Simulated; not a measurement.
Runs of the program on CrTe2. It takes space group R-3m (No. 166, trigonal). Conventional cell: a = 3.996 Å, b = 3.996 Å, c = 18.124 Å, α = 90.00°, β = 90.00°, γ = 120.00°. Cr (site symmetry -3m) has 6 Te at 2.74 Å as nearest neighbours. Around Te (site symmetry 3m) lie 3 Cr at 2.74 Å. The cell was built by a generator and needn't be a form met in nature.

| level | spin | U | fixed moment (μB) | hubbard projectors | double counting | gap on the mesh (eV) | pressure (GPa) | moment (μB) | largest force (eV/Å) |
| --- | --- | --- | --- | --- | --- | --- | --- | --- | --- |
| PBE | collinear, program default start | - | - | - | - | none | -1.7 | 2.66 | 0.20 |
| PBE+U | collinear, ferromagnetic start | Cr d U = 7 eV | - | ortho-atomic (the default) | fll (the default) | none | (b) | 3.02 | 0.71 |
| PBE+U | collinear, program default start | Cr d U = 7 eV | 0 | ortho-atomic (the default) | fll (the default) | - | 5.6 | 0.00 | 0.58 |
| PBE | collinear, random start | - | - | - | - | none | -1.7 | 2.66 | 0.20 |
| PBEsol+U | collinear, ferromagnetic start | Cr d U = 8 eV | - | ortho-atomic (the default) | fll (the default) | none | 3.3 | (a) | (c) |

Alike in all rows: task single point; potentials or basis built-in PAW; cell as given; k mesh 6 × 6 × 6; cutoff (eV) 420; smearing gaussian 0.05 eV.

Problem. Fill in the values left out.

Solution. (a) 3.15; (b) 5.3; (c) 0.67.

Caveats: a cell with one magnetic atom can't hold antiferromagnetic order, which such compounds often take (some runs); the magnetic or orbital state may not be the lowest (some runs); the U is typed as a test and isn't derived for this compound (some runs); the total moment is fixed, so each spin has its own Fermi level (some runs); the thresholds are loose for stress (some runs); the PAW data sets come from PBE, with cores solved anew for the run's functional, which leaves a small shift of forces and pressure (some runs).

A k mesh can miss the band edges, and the runs leave out spin-orbit coupling on Te.

A gap of «none» marks a metal or a gap under the smearing width.

Wall time of the runs with 3 atoms in the input: PBE single point (2 runs), 6 to 6.1 s each; PBEsol+U single point, 9.4 s; PBE+U single point (2 runs), 7.4 s to 8.1 min each. They ran on 2 threads of Arm Neoverse V2. Launch command: `dft run input.yaml --threads 2 --pin off --max-ram 5632MiB --backend cpu --events-out ev --progress --plain --runs-dir out`. This isn't a like-for-like benchmark. The hosts were shared with other jobs. The program was a development build.
